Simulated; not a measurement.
**BiOBr: the band gap up the ladder of functionals**

One table from this session's results is given with a row withheld; the runs are named, their logs left out.

The runs shown are made with an electronic-structure code. PAW datasets, plane waves. No spin polarisation. The prototype was imposed, so other structures may be more stable.

## The cell

The cell was relaxed beforehand with r2SCAN+rVV10.

The symmetry is P4/nmm (No. 129, tetragonal); conventional cell a = 3.919 Å, c = 8.159 Å, 20.89 Å³ an atom. Near O stand 4 Bi at 2.32 Å and 4 Br at 3.41 Å; near Bi stand 4 O at 2.32 Å and 4 Br at 3.18 Å; near Br stand 4 Bi at 3.18 Å and 4 O at 3.41 Å.

Structure file:

```cif
data_structure
_symmetry_space_group_name_H-M 'P4/nmm:1'
_symmetry_Int_Tables_number 129
_cell_length_a 3.9193
_cell_length_b 3.9193
_cell_length_c 8.1587
_cell_angle_alpha 90.000
_cell_angle_beta 90.000
_cell_angle_gamma 90.000
_cell_volume 125.33
loop_
_atom_site_label
_atom_site_type_symbol
_atom_site_symmetry_multiplicity
_atom_site_Wyckoff_symbol
_atom_site_fract_x
_atom_site_fract_y
_atom_site_fract_z
_atom_site_occupancy
O1 O 2 a 0.50000 0.50000 0.00000 1
Bi1 Bi 2 c 0.50000 0.00000 0.84746 1
Br1 Br 2 c 0.50000 0.00000 0.34243 1
```

The first run:

Contents of input.yaml:

```yaml
crystal:
  lattice:
    - [3.9193367554, 0.0, 0.0]
    - [0.0, 3.9193367554, 0.0]
    - [0.0, 0.0, 8.1587206822]
  atoms:
    - { symbol: O, position: [0.5, 0.5, 0.0] }
    - { symbol: O, position: [0.0, 0.0, 0.0] }
    - { symbol: Bi, position: [0.5, 0.0, 0.8474641528] }
    - { symbol: Bi, position: [0.0, 0.5, 0.1525358472] }
    - { symbol: Br, position: [0.5, 0.0, 0.3424335046] }
    - { symbol: Br, position: [0.0, 0.5, 0.6575664954] }
kpoints:
  mp_grid: { grid: [6, 6, 4] }
  band_path:
    path:
      - [[0.0, 0.0, 0.0], [-1.188551850599e-52, 0.5, 1.122864802035e-33], [0.5, 0.5, -3.372185714465e-34], [0.0, 0.0, 0.0], [1.118267695067e-50, -8.917911972777e-51, 0.5], [1.118267695067e-50, 0.5, 0.5], [0.5, 0.5, 0.5], [1.118267695067e-50, -8.917911972777e-51, 0.5]]
      - [[-1.188551850599e-52, 0.5, 1.122864802035e-33], [1.118267695067e-50, 0.5, 0.5]]
      - [[0.5, 0.5, -3.372185714465e-34], [0.5, 0.5, 0.5]]
    npoints: 10
hamiltonian:
  xc: pbe
scf:
  occupations: { method: fermi_dirac, width: 0.02 }
  n_extra_bands: 5
output:
  forces: true
  stress: true
  eigenvalues: true
```

Run with:

```console
$ dft run input.yaml --threads 4 --pin off --max-ram 7372MiB --backend cpu --events-out ev --progress --plain --runs-dir out
```

Among the steps run: PBE band path; r2SCAN; HSE06 at the same geometry; PBE+SOC; Single point with PBE0; LDA; DDH-PBE0; r2SCANh at the same geometry.

One of the session's tables, all rows but one given; the rest of the session is left out.

```
   level  gap (eV)
     PBE      2.17
  r2SCAN      2.55
   HSE06      3.04
 PBE+SOC      1.85
    PBE0      3.72
     LDA      2.04
DDH-PBE0      3.09
 r2SCANh         ?
```

Q: Estimate the row for r2SCANh from the others.

The run gave: gap (eV): 3.12. In the column «gap (eV)» it lies between DDH-PBE0 (3.09) and PBE0 (3.72).

Meshes: PBE 6×6×4, r2SCAN 6×6×4, HSE06 4×4×2, PBE+SOC 6×6×4, PBE0 4×4×2, LDA 6×6×4, DDH-PBE0 4×4×2, r2SCANh 4×4×2

What this shows: PBE+SOC gives the least gap, 1.85 eV, and PBE0 the largest, 3.72 eV. PBE reaches 71 % of the HSE06 value, and r2SCAN 84 %. PBE0 lies 0.67 eV above HSE06, which differs from it by screening the long-range exchange.

Caveats from the session: Warnings in the runs' records: stress exchange threshold loose, stress scf threshold loose.

Run times: 8 timed runs behind this (inputs of 6 atoms) needed 2.8 to 65 s of wall time each (median 33 s), on 4 threads of Arm Neoverse V2. Of these: LDA single point, 2.8 s; PBE band structure, 5 s; r2SCAN single point, 5.7 s; PBE0 single point, 47 s; HSE06 single point, 48 s; r2SCANh single point, 62 s. This isn't a like-for-like benchmark. The hosts were shared with other jobs. The program was a development build.
